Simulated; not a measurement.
CsCl, one cell by several methods

```xyz
2
Lattice="0.0000 3.5369 3.5369 3.5369 0.0000 3.5369 3.5369 3.5369 0.0000" Properties=species:S:1:pos:R:3 pbc="T T T"
Cs    0.0000    0.0000    0.0000
Cl    3.5369    3.5369    3.5369
```

Atom numbers follow the list: Cs1, Cl2.

The structure comes from a relaxation in the same program, started in the rocksalt type, and has space group Fm-3m. Whether it is a known phase or the ground state wasn't checked.

Spin–orbit coupling is left out, though it moves levels of the heavy atoms by tenths of an eV or more.

Methods: DFT, LDA, PAW with the program's default frozen-core files, scalar-relativistic; DFT, LDA, all-electron LAPW, scalar-relativistic.

For PAW: a Γ-centred 12×12×12 k mesh, Fermi–Dirac smearing of 0.05 eV, cutoff 420 eV, no spin polarisation; the PAW files were made with PBE, and the program remakes their frozen cores for this functional. LAPW targets a basis error of 0.5 meV/atom. The runs share mesh, smearing and spin set-up. Plane-wave (PAW) pressures include the program's estimate of the Pulay term.

Stress and pressure are positive in compression.

Levels count from the top of the valence band.

PAW results:

| quantity | PAW |
| --- | --- |
| pressure (GPa) | -1.93 |
| band gap (eV) | 4.418 |
| highest filled level at X (eV) | 0.000 |
| lowest empty level at X (eV) | 5.237 |
| highest filled level at W (eV) | -0.035 |
| lowest empty level at W (eV) | 6.550 |
| highest filled level at K (eV) | -0.039 |
| lowest empty level at K (eV) | 5.907 |

Problem. What does all-electron LAPW give for the same quantities?

Solution. 
```
                      quantity    LAPW
                pressure (GPa)   -1.93
                 band gap (eV)   4.419
highest filled level at X (eV)   0.000
  lowest empty level at X (eV)   5.236
highest filled level at W (eV)  -0.035
  lowest empty level at W (eV)   6.550
highest filled level at K (eV)  -0.039
  lowest empty level at K (eV)   5.907
```

Cost: of two timed runs behind this (inputs of 2 atoms), the shorter needed 7.7 s of wall time and the longer 15 s, on one thread (processor not recorded). The program was a development build.
